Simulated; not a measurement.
Input

```yaml
crystal:
  lattice:
    - [-2.8211521808, 2.4550420828, 1.191421418]
    - [2.4550420828, -2.8211521808, 1.191421418]
    - [2.0613297445, 2.0613297445, -1.8619527329]
  atoms:
    - { symbol: Co, position: [0.9886133125, 0.0113866875, 0.0] }
    - { symbol: Co, position: [0.7613866875, 0.2386133125, 0.5] }
hamiltonian:
  xc: rpbe
  pseudopotentials:
    kind: paw
    paw:
      Co: "pseudopotentials/Co.paw"
basis:
  ecutwfc: 420
  fft_grid_basis: typed
kpoints:
  mp_grid: { grid: [30, 30, 21], shift: [0, 0, 0] }
magnetization:
  spin_polarized: false
scf:
  occupations: { method: fermi_dirac, width: 0.1 }
```

and its output:

```
Warning: 4 symmetry operations that the atoms keep within the bar at which the run's group was sought (crystal.symmetry.tolerance 1.0e-5, or twice it) were not taken beside the 4 unitary ones that the detection took (of a slab, those that keep its plane). If the more symmetric cell is meant, write the vectors of crystal.lattice to more decimals, or, with the positions in fractional coordinates, give it by lengths and angles (which lays the cell in the standard orientation, to which the deck's other Cartesian keys then refer), with the lengths that are meant to be equal typed equal, the angles likewise, and each angle that the symmetry fixes typed at its exact value (of a frozen-density pass: in the run whose state it reads). The detection then takes those 4 too, where the atoms keep them as a group. The lattice (crystal.lattice as typed, or as saved on a frozen-density pass laid at its state's geometry) misses each of them by more than the tolerance, the farthest off changing a squared length by the fraction 2.5e-5. The run does not impose them: its cell is that one, or, where this deck is also told that its lattice was moved onto its group, that cell laid onto the operations that were taken. If the cell is strained on purpose, what lies past the tolerance is rightly left out.
Engine: dft, aarch64-unknown-linux-gnu
Pseudopotentials: kind: paw
Pseudopotential: Co, paw, valence charge 17, recommended cutoff 420 eV (normal) 
Functional definition: RPBE
  parameter kappa = 0.804
  parameter beta = 0.06672455060314922
  exchange = rpbe_x(kappa = kappa, mu = beta*pi^2/3)
  correlation = pbe_c(beta = beta)
Crystal: 2 atoms, lattice volume = 22.319 Å³
Basis set: ecut = 420 eV, 429 PW (Γ)
Bands: 21, of which v1, the nominal top of the filled ones, is band 17 counted from 1 (16 counted from 0)
Symmetry: 4 space group operations
Space group: C2/c (ITA 15), of the structure as read, at distance tolerance 2.8e-5 Å
k-points: 4891 of 18900
Non-local potential: Co, projectors of the file, l = 0: 3, l = 1: 2, l = 2: 3, l = 3: 1
PAW form: soft (Blöchl's): semilocal exchange-correlation on the pseudo side does not see the compensation charge
PAW frozen core: Co, regenerated for the run's functional, and the local potential with it (the file was generated under x = pbe(κ = 0.804, μ = 0.2195149727645171), c = pbe(β = 0.06672455060314922))
PAW one-centre angular grid: Co, 590 points (default); XC on 64 Gauss nodes
Initial density: superposition of atomic densities (neutral atoms: chi_scale 0, normalization atom), corrected by the library's trained network
Initial wavefunctions: pseudopotential atomic-orbital guess
Functional: x = rpbe, c = pbe(β = 0.06672455060314922)
SCF iter   1: F=—  HF=-10261.230729 eV  |F-HF|=—  |Δ(HF+E_count)|=         —  Δρ=8.72e-3  dr2=4.46e-3  ethr=1.77e-3  ⟨swp⟩=4.2  Hψ=375562  notcnv=0
SCF iter   2: F=—  HF=-10261.230723 eV  |F-HF|=—  |Δ(HF+E_count)|=   6.06e-6  Δρ=3.26e-3  dr2=5.84e-4  ethr=1.31e-5  ⟨swp⟩=2.4  Hψ=207120  notcnv=0
SCF iter   3: F=—  HF=-10261.230930 eV  |F-HF|=—  |Δ(HF+E_count)|=   2.07e-4  Δρ=9.36e-4  dr2=4.54e-5  ethr=1.72e-6  ⟨swp⟩=2.7  Hψ=163002  notcnv=0
SCF iter   4: F=—  HF=-10261.230961 eV  |F-HF|=—  |Δ(HF+E_count)|=   3.14e-5  Δρ=1.87e-4  dr2=3.71e-6  ethr=1.34e-7  ⟨swp⟩=2.2  Hψ=143928  notcnv=0
SCF iter   5: F=—  HF=-10261.230961 eV  |F-HF|=—  |Δ(HF+E_count)|=   2.15e-7  Δρ=4.09e-5  dr2=1.56e-7  ethr=1.09e-8  ⟨swp⟩=2.0  Hψ=145926  notcnv=0
SCF iter   6: F=-10261.230961 eV  HF=-10261.230961 eV  |F-HF|=2.15e-8  |Δ(HF+E_count)|=   8.55e-8  Δρ=1.70e-5  dr2=4.29e-8  ethr=2.94e-10  ⟨swp⟩=3.0  Hψ=235344  notcnv=0
SCF 1 converged in 6 iterations: F = -10261.230961 eV  dr2 = 4.29e-8
SCF converged after 6 iterations
Free energy (F): -10261.230961 eV
Harris-Foulkes:  -10261.230961 eV  (|F-HF|=2.15e-8)
Internal energy: -10261.071718 eV  (E = F + TS)
E sigma→0 (E₀):  -10261.151340 eV
Entropy (-TS):   -0.159244 eV (-79.622 meV/atom)
Fermi energy:    18.072958 eV
--- Per-component energies (eV) ---
  E_band       = -506.806710
  E_kinetic    = 909.445815
  E_local      = -5853.843642  (includes V_loc(G=0)·N_el)
  E_nonlocal   = 906.084925
  E_hartree    = 2459.444699
  E_xc         = -318.456397
  E_vxc        = -410.346724  (∫ρ·V_xc dr)
  E_paw        = -3039.854907  (= ΣΔE_a)
  E_vpaw       = -977.050112  (= ΣTr[D̂ρ^β])
  E_aug_tail   = 0.000207  (compensation charges beyond the density's cutoff)
  E_ewald      = -5323.799778
  E_core_change = -0.092639  (= ΣΔE_core)
  E_smearing   = -0.159244  (= −TS)
  E_closure    = 0.000000  (closes the sum)
  Σ components = -10261.230961   (vs F -10261.230961, Δ=0.00e0)
```

Command:

```sh
dft run input.yaml --threads 2 --pin off --max-ram 5120MiB --backend cpu --events-out ev --progress --plain --runs-dir out
```

On 2 threads of Arm Neoverse V2 (shared host) this took about 43 s of wall time and 84 s of CPU time.
